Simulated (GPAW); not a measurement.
# NiCl2 (Fm-3m) in GPAW: single point with PBE+U

Aim: the single point of NiCl2 with PBE+U.

Program: GPAW 26.7.0. These are calculated values, not measurements. Logs are shortened: lines on timing, memory, paths and dates and some standing lists are left out, and cuts for length are marked. The log counts tension as positive stress, the text compression.

## 1. Starting point

The structure is cubic, space group Fm-3m (No. 225). Conventional cell: a = 5.992 Å, b = 5.992 Å, c = 5.992 Å, α = 90.00°, β = 90.00°, γ = 90.00°. Ni (site symmetry m-3m) is surrounded by 8 Cl at 2.59 Å. Around Cl (site symmetry -43m) lie 4 Ni at 2.59 Å.

The cell comes from a database or a generator and needn't be the stable form of this composition.

## 2. Single point, PBE+U

Contents of run.py:

```python
from ase.dft.bandgap import bandgap
from ase.io import read, write
from ase.units import GPa
from gpaw import GPAW, PW

atoms = read('NiCl2.xyz')

calc = GPAW(mode=PW(600),
            xc='PBE',
            kpts={'size': (6, 6, 6), 'gamma': True},
            occupations={'name': 'methfessel-paxton', 'order': 0, 'width': 0.05},
            setups={'Ni': ':d,2.0'},
            nbands=28,
            convergence={'density': 1e-05, 'energy': 1e-05},
            maxiter=150,
            txt='gpaw.txt')
atoms.calc = calc
energy = atoms.get_potential_energy()
forces = atoms.get_forces()
stress = atoms.get_stress()
calc.write('gs.gpw')
write('result.traj', atoms)
print(f'Energy: {energy:.6f} eV')
print('Forces (eV/A):')
print(forces.round(4))
print('Stress (GPa):', (stress / GPa).round(3))
print('Fermi level:', round(calc.get_fermi_level(), 4), 'eV')
print(f'Gap: {bandgap(calc)[0]:.4f} eV, direct: {bandgap(calc, direct=True)[0]:.4f} eV')
```

Contents of NiCl2.xyz:

```xyz
3
Lattice="0.0000000000 2.9959514200 2.9959514200 2.9959514200 0.0000000000 2.9959514200 2.9959514200 2.9959514200 0.0000000000" Properties=species:S:1:pos:R:3 pbc="T T T"
Ni     0.0000000000      0.0000000000      0.0000000000
Cl     1.4979757100      1.4979757100      1.4979757100
Cl     4.4939271300      4.4939271300      4.4939271300
```

Potentials or basis: GPAW PAW data sets (gpaw-data 1.2.1), pw.

On the command line:

```console
> OMP_NUM_THREADS=1 python run.py
```

gpaw.txt:

```text
__  _  _
 | _ |_)|_||  |
 |__||  | ||/\| - 26.7.0

Input parameters:
  mode=PW(ecut=600.0),
  convergence={'density': 1e-05, 'energy': 1e-05},
  kpts=MonkhorstPack(size=(6, 6, 6), gamma=True),
  maxiter=150,
  nbands=28,
  occupations=Occupations(name='methfessel-paxton', order=0, width=0.05),
  setups={'Ni': ':d,2.0'},
  xc=XC(name='PBE')

Diagonalizing LCAO Hamiltonian
Converting LCAO to pw mode

                     Cl

            Cl

       Ni

Atoms  # Å, Bohr magnetons
|   | symbol |        x |        y |        z |    initial magnetic moments |
|---|--------|----------|----------|----------|-----------------------------|
| 0 |     Ni | 0.000000 | 0.000000 | 0.000000 | ( 0.0000,  0.0000,  0.0000) |
| 1 |     Cl | 1.497976 | 1.497976 | 1.497976 | ( 0.0000,  0.0000,  0.0000) |
| 2 |     Cl | 4.493927 | 4.493927 | 4.493927 | ( 0.0000,  0.0000,  0.0000) |

Unit cell  # Å
| periodic |        x |        y |        z |  lengths |    angles |
|----------|----------|----------|----------|----------|-----------|
|      yes | 0.000000 | 2.995951 | 2.995951 | 4.236915 | 60.000000 |
|      yes | 2.995951 | 0.000000 | 2.995951 | 4.236915 | 60.000000 |
|      yes | 2.995951 | 2.995951 | 0.000000 | 4.236915 | 60.000000 |

Number of symmetries: 48
Symmetry operations  # r_c * U_cc + t_c -> r_c
|    | kind |            matrix            |
|----|------|------------------------------|
|  0 |  σ   |  1, 0, 0,  1, 0,-1,  1,-1, 0 |
|  1 |  C2  |  1, 0, 0,  1,-1, 0,  1, 0,-1 |
|  2 |  E   |  1, 0, 0,  0, 1, 0,  0, 0, 1 |
|  3 |  σ   |  1, 0, 0,  0, 0, 1,  0, 1, 0 |
|  4 |  C4  |  1, 0,-1,  1, 0, 0,  1,-1, 0 |
|  5 |  S6  |  1, 0,-1,  1,-1, 0,  1, 0, 0 |
|  6 |  σ   |  1, 0,-1,  0, 1,-1,  0, 0,-1 |
|  7 |  C3  |  1, 0,-1,  0, 0,-1,  0, 1,-1 |
|  8 |  S6  |  1,-1, 0,  1, 0, 0,  1, 0,-1 |
|  9 |  C4  |  1,-1, 0,  1, 0,-1,  1, 0, 0 |
| 10 |  C3  |  1,-1, 0,  0,-1, 1,  0,-1, 0 |
| 11 |  σ   |  1,-1, 0,  0,-1, 0,  0,-1, 1 |
| 12 |  σ   |  0, 1, 0,  1, 0, 0,  0, 0, 1 |
| 13 |  C4  |  0, 1, 0,  0, 1,-1, -1, 1, 0 |
| 14 |  C3  |  0, 1, 0,  0, 0, 1,  1, 0, 0 |
| 15 |  S6  |  0, 1, 0, -1, 1, 0,  0, 1,-1 |
| 16 |  C2  |  0, 1,-1,  1, 0,-1,  0, 0,-1 |
| 17 |  σ   |  0, 1,-1,  0, 1, 0, -1, 1, 0 |
| 18 |  S4  |  0, 1,-1,  0, 0,-1,  1, 0,-1 |
| 19 |  C4  |  0, 1,-1, -1, 1, 0,  0, 1, 0 |
| 20 |  C3  |  0, 0, 1,  1, 0, 0,  0, 1, 0 |
| 21 |  σ   |  0, 0, 1,  0, 1, 0,  1, 0, 0 |
| 22 |  S6  |  0, 0, 1,  0,-1, 1, -1, 0, 1 |
| 23 |  C4  |  0, 0, 1, -1, 0, 1,  0,-1, 1 |
| 24 |  S4  |  0, 0,-1,  1, 0,-1,  0, 1,-1 |
| 25 |  C3  |  0, 0,-1,  0, 1,-1,  1, 0,-1 |
| 26 |  C2  |  0, 0,-1,  0,-1, 0, -1, 0, 0 |
| 27 |  S6  |  0, 0,-1, -1, 0, 0,  0,-1, 0 |
| 28 |  S4  |  0,-1, 1,  1,-1, 0,  0,-1, 0 |
| 29 |  C4  |  0,-1, 1,  0, 0, 1, -1, 0, 1 |
| 30 |  C2  |  0,-1, 1,  0,-1, 0,  1,-1, 0 |
| 31 |  σ   |  0,-1, 1, -1, 0, 1,  0, 0, 1 |
| 32 |  C3  |  0,-1, 0,  1,-1, 0,  0,-1, 1 |
| 33 |  S6  |  0,-1, 0,  0, 0,-1, -1, 0, 0 |
| 34 |  S4  |  0,-1, 0,  0,-1, 1,  1,-1, 0 |
| 35 |  C2  |  0,-1, 0, -1, 0, 0,  0, 0,-1 |
| 36 |  C2  | -1, 1, 0,  0, 1, 0,  0, 1,-1 |
| 37 |  S6  | -1, 1, 0,  0, 1,-1,  0, 1, 0 |
| 38 |  S4  | -1, 1, 0, -1, 0, 1, -1, 0, 0 |
| 39 |  C3  | -1, 1, 0, -1, 0, 0, -1, 0, 1 |
| 40 |  S6  | -1, 0, 1,  0, 0, 1,  0,-1, 1 |
| 41 |  C2  | -1, 0, 1,  0,-1, 1,  0, 0, 1 |
| 42 |  C3  | -1, 0, 1, -1, 1, 0, -1, 0, 0 |
| 43 |  S4  | -1, 0, 1, -1, 0, 0, -1, 1, 0 |
| 44 |  C2  | -1, 0, 0,  0, 0,-1,  0,-1, 0 |
| 45 |  i   | -1, 0, 0,  0,-1, 0,  0, 0,-1 |
| 46 |  σ   | -1, 0, 0, -1, 1, 0, -1, 0, 1 |
| 47 |  C2  | -1, 0, 0, -1, 0, 1, -1, 1, 0 |

BZ-sampling:
  Number of BZ points: 216
  Number of IBZ points: 16

  Monkhorst-Pack size: [6, 6, 6]
  Monkhorst-Pack shift: [0.08333333333333333, 0.08333333333333333, 0.08333333333333333]

K-points  # in reciprocal-cell coordinates
|     |                                coordinates |     weight |
|-----|--------------------------------------------|------------|
|   0 | (  0.00000000,   0.00000000,   0.00000000) | 0.00462963 |
|   1 | (  0.16666667,   0.16666667,   0.00000000) | 0.02777778 |
|   2 | (  0.16666667,   0.16666667,   0.16666667) | 0.03703704 |
|   3 | (  0.33333333,   0.16666667,   0.16666667) | 0.05555556 |
|   4 | (  0.33333333,   0.33333333,  -0.33333333) | 0.05555556 |
|   5 | (  0.33333333,   0.33333333,   0.00000000) | 0.02777778 |
|   6 | (  0.33333333,   0.33333333,   0.16666667) | 0.11111111 |
|   7 | (  0.33333333,   0.33333333,   0.33333333) | 0.03703704 |
|   8 | (  0.50000000,   0.33333333,  -0.33333333) | 0.11111111 |
|   9 | (  0.50000000,   0.33333333,  -0.16666667) | 0.05555556 |
| ... |                                            |            |
|  15 | (  0.50000000,   0.50000000,   0.50000000) | 0.01851852 |

Plane wave coefficients: 1820
Cutoff: 600.0 eV

Spin-components: 1 (collinear spins)
Bands:           28
Projectors:      16
Spin-degeneracy: 2
Datatype:        complex128

Parallelization:
  kpt:    1
  domain: 1
  band:   1

Density:
  Valence electrons: 30.0
  Components: 1
  Grid points: [24 24 24]
  Charge: 0.0  # |e|

Potential:
  Grid points: [24 24 24]

species:
  Ni:
    name:    Nickel
    Z:       28.0
    valence: 16
    core:    12
    charge:  0.0  # [|e|]
    Hubbard: {U: 2.0,  # eV
              l: 2,
              scale: True}
    compensation charges:
      type: gauss
      rc: 0.36  # [Å]
      lmax: 2
    cutoffs:
      filter: 2.14  # [Å]
      core: 1.98  # [Å]
    projectors
    | kind |    occ | energy [eV] | rcut [Å] |
    |------|--------|-------------|----------|
    |   4s |  2.000 |      -5.642 |    1.164 |
    |   3p |  6.000 |     -71.394 |    1.207 |
    |   4p |  0.000 |      -1.226 |    1.207 |
    |   3d |  8.000 |      -8.875 |    1.138 |
    |    s |        |      21.570 |    1.164 |
    |    d |        |      18.337 |    1.138 |

    Using partial waves for Ni as LCAO basis

  Cl:
    name:    Chlorine
    Z:       17.0
    valence: 7
    core:    10
    charge:  0.0  # [|e|]
    compensation charges:
      type: gauss
      rc: 0.25  # [Å]
      lmax: 2
    cutoffs:
      filter: 1.40  # [Å]
      core: 1.49  # [Å]
    projectors
    | kind |    occ | energy [eV] | rcut [Å] |
    |------|--------|-------------|----------|
    |   3s |  2.000 |     -20.689 |    0.794 |
    |   3p |  5.000 |      -8.594 |    0.794 |
    |    s |        |       6.523 |    0.794 |
    |    p |        |      18.617 |    0.794 |
    |    d |        |       0.000 |    0.794 |

    Using partial waves for Cl as LCAO basis

Reference energy: -66477.897239  # eV

eigensolver:
  PPCG
  Converge bands: occupied
  niter=2

density mixing:
  MSR1-Mixer
  Pratt-step length: 0.05
  Maximum mixing coefficient: 0.75
  Old densities: 10
  SVD Regularization: 0.005
  Good broyden scale: 1.0
  Trust region scale: 1.0
  Backstep threshold: 4.0
  History deletion threshold: 6.0
  Fourier metric: weight=20.0, sigma=0.015

occupation numbers:
  Methfessel-Paxton:
    width: 0.0500  # eV
    order: 0

poisson solver:
  ecut: 4800.0  # eV

xc functional:
  name: PBE with 2 nearest neighbor stencil

convergence criteria:
- Maximum integral of absolute [dens]ity change: 1e-05 electrons / valence electron
- Maximum [total energy] change in last 3 cyles: 1e-05 eV / valence electron
- Maximum integral of absolute [eigenst]ate change: 4e-08 eV^2 / valence electron
maximum number of iterations: 150

SCF iterations
|iter     | |      energy | eigst |  dens |
|---------|-|-------------|-------|-------|
|iter:   1| |  -10.881509 | -0.18 |       |
|iter:   2| |   -9.522632 | -1.74 | -1.06 |
|iter:   3| |   -9.202947 | -2.23 | -1.32 |
|iter:   4| |   -9.200769 | -3.12 | -1.57 |
|iter:   5| |   -9.215694 | -3.03 | -1.68 |
|iter:   6| |   -9.232015 | -3.53 | -2.05 |
|iter:   7| |   -9.233142 | -3.94 | -2.25 |
|iter:   8| |   -9.233008 | -5.58 | -3.05 |
|iter:   9| |   -9.232964c| -6.29 | -3.45 |
|iter:  10| |   -9.232965c| -7.80c| -4.33 |
|iter:  11| |   -9.232963c| -8.10c| -4.53 |
|iter:  12| |   -9.232963c| -9.16c| -5.68c|

Converged in 12 steps
Energy contributions relative to reference atoms: (reference = -66477.897239)

Energy contributions:
  Kinetic:          25.570488
  Coulomb:         -20.630733
  Zero:              0.147872
  External:          0.000000
  Xc:              -14.308055
  Entropy:          -0.025071
  Spinorbit:         0.000000
  ----------------------------
  Free energy:      -9.245499
  Extrapolated:     -9.232963

dipole moment: (-11.800660, -11.800660, -11.800660)  # |e|*Ang

Fermi level: 4.716
Eigenvalues  # (at kpt = [0.000, 0.000, 0.000])
| band index |      eig [eV] | occ [0-2] |
|------------|---------------|-----------|
|          0 |       -57.762 |     2.000 |
|        ... |               |           |
|          5 |        -0.099 |     2.000 |
|          6 |        -0.099 |     2.000 |
|          7 |        -0.099 |     2.000 |
|          8 |         2.979 |     2.000 |
|          9 |         2.979 |     2.000 |
|         10 |         2.979 |     2.000 |
|         11 |         3.186 |     2.000 |
|         12 |         3.186 |     2.000 |
|         13 |         4.754 |     0.282 |
|         14 |         4.754 |     0.282 |
|         15 |         4.754 |     0.282 |
|         16 |         7.969 |     0.000 |
|         17 |        10.133 |     0.000 |
|         18 |        10.133 |     0.000 |
|         19 |        10.133 |     0.000 |
|         20 |        13.440 |     0.000 |
|        ... |               |           |
|         27 |        23.718 |     0.000 |

No gap
No difference between direct/indirect transitions

Forces  # eV/Ang
|        x |        y |       z |
|----------|----------|---------|
|  0.00000 |  0.00000 | 0.00000 |  # Ni   0
|  0.00000 | -0.00000 | 0.00000 |  # Cl   1
| -0.00000 | -0.00000 | 0.00000 |  # Cl   2

Stress tensor  # eV/Ang^3
|         x |         y |         z |
|-----------|-----------|-----------|
| -0.015681 |  0.000000 |  0.000000 |
|  0.000000 | -0.015681 | -0.000000 |
|  0.000000 | -0.000000 | -0.015681 |

# Writing to gs.gpw (mode='')
```

Run time: 18 s. Hardware: 1 thread of Arm Neoverse V2, shared host; peak memory 0.16 GiB.

Results:

```yaml
Free_energy: -9.2455 eV
Pressure: 2.5 GPa
Band_gap_on_the_k_mesh: none (metal or under the smearing width)
```

Levels at points of the mesh, in eV from the Fermi level:
| k point | band 11 | band 12 | band 13 | band 14 | band 15 | band 16 | band 17 | band 18 | band 19 | band 20 |
| --- | --- | --- | --- | --- | --- | --- | --- | --- | --- | --- |
| (0.00, 0.00, 0.00) | -1.74 | -1.53 | -1.53 | 0.04 | 0.04 | 0.04 | 3.25 | 5.42 | 5.42 | 5.42 |
| (0.50, 0.50, 0.00) | -1.45 | -1.38 | -0.89 | -0.61 | 0.27 | 0.27 | 3.48 | 7.34 | 9.59 | 9.72 |
| (0.50, 0.50, 0.50) | -3.48 | -1.42 | -1.42 | -0.89 | 0.01 | 0.01 | 5.46 | 7.98 | 8.61 | 8.61 |

Caveat: the stock nickel data set gives pressures a few GPa off other programs; the run has no spin polarisation; U without spin polarisation on a metal has little footing. Spin polarisation is off, so any magnetic state and its effect on volume and gap are missing.
